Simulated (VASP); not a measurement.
# B9H2N9 in VASP: notebook, part 2 of 2

VASP 6.6.1.

## Step 3: Single point, PBE+D3(BJ)

INCAR reads:

```
ALGO     = Fast           # electronic algorithm
EDIFF    = 1E-7           # SCF threshold, eV
ENCUT    = 520            # plane-wave cutoff, eV
GGA      = PE             # functional
ISIF     = 2              # what is computed and relaxed
ISMEAR   = 0              # smearing method
IVDW     = 12             # dispersion correction
LASPH    = True           # aspherical terms in the spheres
LCHARG   = False          # write CHGCAR
LREAL    = Auto         
LWAVE    = False          # write WAVECAR
NBANDS   = 53             # bands
NELM     = 80             # most SCF steps
PREC     = Accurate       # precision mode
SIGMA    = 0.05           # smearing width, eV
```

KPOINTS reads:

```
k-points
0
Gamma
  2 2 1
```

POSCAR reads:

```
B9H2N9
1.0
    7.5300000000      0.0000000000      0.0000000000
   -3.7650000000      6.5211710000      0.0000000000
    0.0000000000      0.0000000000     12.0000000000
B N H
9 9 2
Direct
    0.0066348472      0.0077087382      0.0459706667
    0.0087591581      0.3439908262      0.0830645833
    0.0133310168      0.6771515423      0.0981575833
    0.3433215329      0.0168802505      0.0867168333
    0.3407958541      0.3439954266      0.0830556667
    0.3423487189      0.6791494963      0.0856095833
    0.6791164454      0.0168796371      0.0867205000
    0.6763753999      0.3471911716      0.0935675000
    0.6693688860      0.6771518490      0.0981470000
    0.2336992599      0.1253828492      0.0770391667
    0.2319428233      0.4583273464      0.0813006667
    0.2318175497      0.7916736120      0.0890565000
    0.5659102306      0.1262642860      0.0923001667
    0.5647121875      0.4585500058      0.0933233333
    0.5654076251      0.7916731520      0.0890536667
    0.8972412951      0.1253779421      0.0770470000
    0.8993976600      0.4585472456      0.0933357500
    0.8999208051      0.7942875597      0.1172512500
    0.9259153333      0.8463029109      0.1984723333
    0.9780576984      0.9505515190     -0.0516897500
```

Potentials or basis: VASP PAW PBE potentials, release 64 (B, N, H).

On the command line:

```bash
> cat potpaw_PBE.64/B/POTCAR potpaw_PBE.64/N/POTCAR potpaw_PBE.64/H/POTCAR > POTCAR
> mpirun -np 1 vasp_std > vasp.out
```

OUTCAR:

```text
EDIFF = 1E-7
   ENCUT = 520
   GGA = PE
   ISIF = 2
   ISMEAR = 0
   IVDW = 12
   LASPH = True
   LREAL = Auto
   NELM = 80
   PREC = Accurate
 IVDW          = 12

 ion  position               nearest neighbor table
   1  0.007  0.008  0.046-  20 1.23  10 1.53  16 1.53  18 1.63
   2  0.009  0.344  0.083-  16 1.43  11 1.46  17 1.47
   3  0.013  0.677  0.098-  17 1.43  12 1.43  18 1.52
   4  0.343  0.017  0.087-  10 1.43  13 1.45  12 1.47
[... 443 lines left out ...]
  -------------------------------------------------------------------------------------
  Total       0.81952    -1.06724    -0.22436    -0.00047     0.01258     0.00051
  in kB       2.22826    -2.90183    -0.61003    -0.00128     0.03421     0.00137
  external pressure =       -0.43 kB  Pullay stress =        0.00 kB

 VOLUME and BASIS-vectors are now :
 -----------------------------------------------------------------------------
  energy-cutoff  :      520.00
  volume of cell :      589.25
      direct lattice vectors                 reciprocal lattice vectors
     7.530000000  0.000000000  0.000000000     0.132802125  0.076673346  0.000000000
    -3.765000000  6.521171000  0.000000000     0.000000000  0.153346692  0.000000000
     0.000000000  0.000000000 12.000000000     0.000000000  0.000000000  0.083333333

 POSITION                                       TOTAL-FORCE (eV/Angst)
 -----------------------------------------------------------------------------------
      0.02094      0.05027      0.55165        -0.000294     -0.007825      0.001179
     -1.22917      2.24322      0.99677         0.000760     -0.011384      0.001614
     -2.44909      4.41582      1.17789         0.005878     -0.001155     -0.011251
      2.52166      0.11008      1.04060        -0.005980      0.001376      0.001243
      1.27105      2.24325      0.99667        -0.001820     -0.012026      0.001988
      0.02089      4.42885      1.02731        -0.000629     -0.006800      0.000139
[... 12 lines left out ...]
      3.78581      5.51889      2.38167         0.000255      0.006752     -0.004511
      3.78595      6.19871     11.37972        -0.000176     -0.000351     -0.010949
 -----------------------------------------------------------------------------------
    total drift:                               -0.001442     -0.002745     -0.002398

  FREE ENERGIE OF THE ION-ELECTRON SYSTEM (eV)
  ---------------------------------------------------
  free  energy   TOTEN  =      -165.2136126747 eV

  energy  without entropy=     -165.2136126747  energy(sigma->0) =     -165.21361267
```

OSZICAR:

```text
N       E                     dE             d eps       ncg     rms          rms(c)
DAV:   1     0.645605417971E+03    0.64561E+03   -0.29502E+04   432   0.110E+03
DAV:   2    -0.698615754505E+02   -0.71547E+03   -0.68872E+03   656   0.272E+02
DAV:   3    -0.177673934045E+03   -0.10781E+03   -0.10710E+03   496   0.115E+02
[... 17 lines left out ...]
RMM:  21    -0.163710027953E+03   -0.55674E-05   -0.23644E-06   511   0.538E-03    0.643E-04
RMM:  22    -0.163710030520E+03   -0.25666E-05   -0.10218E-06   459   0.215E-03    0.697E-04
RMM:  23    -0.163710032246E+03   -0.17265E-05   -0.39950E-07   442   0.133E-03    0.362E-04
RMM:  24    -0.163710032555E+03   -0.30887E-06   -0.16600E-07   426   0.106E-03    0.231E-04
RMM:  25    -0.163710032593E+03   -0.38437E-07   -0.26853E-08   372   0.538E-04
   1 F= -.16521361E+03 E0= -.16521361E+03  d E =-.887201E-18
```

stdout:

```text
POSCAR found type information on POSCAR B N H
 POSCAR found :  3 types and      20 ions
 scaLAPACK will be used
 LDA part: xc-table for (Slater+PW92), standard interpolation
 POSCAR, INCAR and KPOINTS ok, starting setup
 FFT: planning ... GRIDC
 FFT: planning ... GRID_SOFT
 FFT: planning ... GRID
 WAVECAR not read
 entering main loop
```

It took 3.2 min on 1 thread of Intel Xeon 6975P-C (Granite Rapids), shared host; peak memory 0.59 GiB.

Results:

| Item | Value |
| --- | --- |
| Free energy | -165.2136 eV |
| Largest force | 0.027 eV/Å |
| Band gap on the k mesh | 3.70 eV, direct |
| Dispersion energy per atom | -0.075 eV |

Forces on the atoms (eV/Å):
```
B    0.000 -0.008  0.001
B    0.001 -0.011  0.002
B    0.006 -0.001 -0.011
B   -0.006  0.001  0.001
B   -0.002 -0.012  0.002
B   -0.001 -0.007  0.000
B    0.005  0.000  0.000
B    0.000  0.000  0.001
B   -0.002 -0.001 -0.009
N    0.003  0.003 -0.004
N    0.000  0.011  0.001
N   -0.004  0.006  0.002
N    0.001  0.000  0.002
N    0.004  0.001  0.001
N    0.003  0.006  0.003
N   -0.002  0.004 -0.005
N   -0.004  0.002  0.001
N    0.000 -0.001  0.027
H    0.000  0.007 -0.005
H    0.000  0.000 -0.011
```

Caveat: the k mesh is coarse (spacing up to 0.48 Å⁻¹), so the values aren't converged.

## Step 4: Single point, PBE+D3(BJ)

INCAR reads:

```
SYSTEM = B9H2N9
PREC = Accurate
ENCUT = 520
EDIFF = 1E-6
ISMEAR = 0
SIGMA = 0.05
LREAL = Auto
LASPH = .TRUE.
NELM = 80
ALGO = Fast
ISIF = 2
LWAVE = .FALSE.
LCHARG = .FALSE.
GGA = PE
IVDW = 12
NBANDS = 53
```

KPOINTS reads:

```
Automatic mesh
0
G
  2 2 1
  0 0 0
```

POSCAR reads:

```
B9H2N9
1.0
    7.5300000000      0.0000000000      0.0000000000
   -3.7650000000      6.5211710000      0.0000000000
    0.0000000000      0.0000000000     12.0000000000
B N H
9 9 2
Direct
    0.0066349003      0.0077087829      0.0459706923
    0.0087590906      0.3439907789      0.0830645769
    0.0133310411      0.6771515638      0.0981575739
    0.3433215560      0.0168802949      0.0867168522
    0.3407958143      0.3439954290      0.0830556767
    0.3423487178      0.6791495231      0.0856096205
    0.6791164101      0.0168796223      0.0867204849
    0.6763753668      0.3471911420      0.0935675277
    0.6693689268      0.6771518760      0.0981469565
    0.2336992524      0.1253829071      0.0770391466
    0.2319428329      0.4583273561      0.0813006351
    0.2318175842      0.7916736446      0.0890564813
    0.5659101942      0.1262643223      0.0923001431
    0.5647122411      0.4585500396      0.0933233138
    0.5654076416      0.7916730752      0.0890537019
    0.8972412377      0.1253778675      0.0770469585
    0.8993977016      0.4585472930      0.0933357209
    0.8999207235      0.7942874947      0.1172512275
    0.9259153238      0.8463028996      0.1984723739
    0.9780577129      0.9505515374     -0.0516897240
```

On the command line:

```bash
> cat potpaw_PBE.64/B/POTCAR potpaw_PBE.64/N/POTCAR potpaw_PBE.64/H/POTCAR > POTCAR
> mpirun -np 1 vasp_std > vasp.out
```

Run time: 3 min. Hardware: 1 thread of Intel Xeon 6975P-C (Granite Rapids), shared host; peak memory 0.59 GiB.

The run converged. Its results:

- Free energy: -165.2136 eV
- Largest force: 0.027 eV/Å
- Band gap on the k mesh: 3.70 eV, direct
- Dispersion energy per atom: -0.075 eV

Forces in eV/Å, atoms in the order of the input:
```
B    0.000 -0.008  0.001
B    0.001 -0.011  0.002
B    0.006 -0.001 -0.011
B   -0.006  0.001  0.001
B   -0.002 -0.012  0.002
B   -0.001 -0.007  0.000
B    0.005  0.000  0.000
B    0.000  0.000  0.001
B   -0.002 -0.001 -0.009
N    0.003  0.003 -0.004
N    0.000  0.011  0.001
N   -0.004  0.006  0.002
N    0.001  0.000  0.002
N    0.004  0.001  0.001
N    0.003  0.006  0.003
N   -0.003  0.004 -0.005
N   -0.004  0.002  0.001
N    0.000 -0.001  0.027
H    0.000  0.007 -0.005
H    0.000  0.000 -0.011
```

Levels at points of the mesh, in eV from the valence-band top:
```csv
k point,band 35,band 36,band 37,band 38,band 39,band 40
"(0.00, 0.00, 0.00)",-1.52,-0.29,-0.19,4.05,4.14,4.41
"(0.50, 0.00, 0.00)",-1.48,-1.04,-0.24,4.11,4.38,4.80
"(0.00, 0.50, 0.00)",-1.42,-1.24,0.00,3.70,4.70,4.73
"(0.50, 0.50, 0.00)",-1.48,-1.04,-0.24,4.11,4.38,4.80
```

Caveat: the k mesh is coarse (spacing up to 0.48 Å⁻¹), so the values aren't converged. PBE gaps usually lie below the measured ones, often by a third to a half.
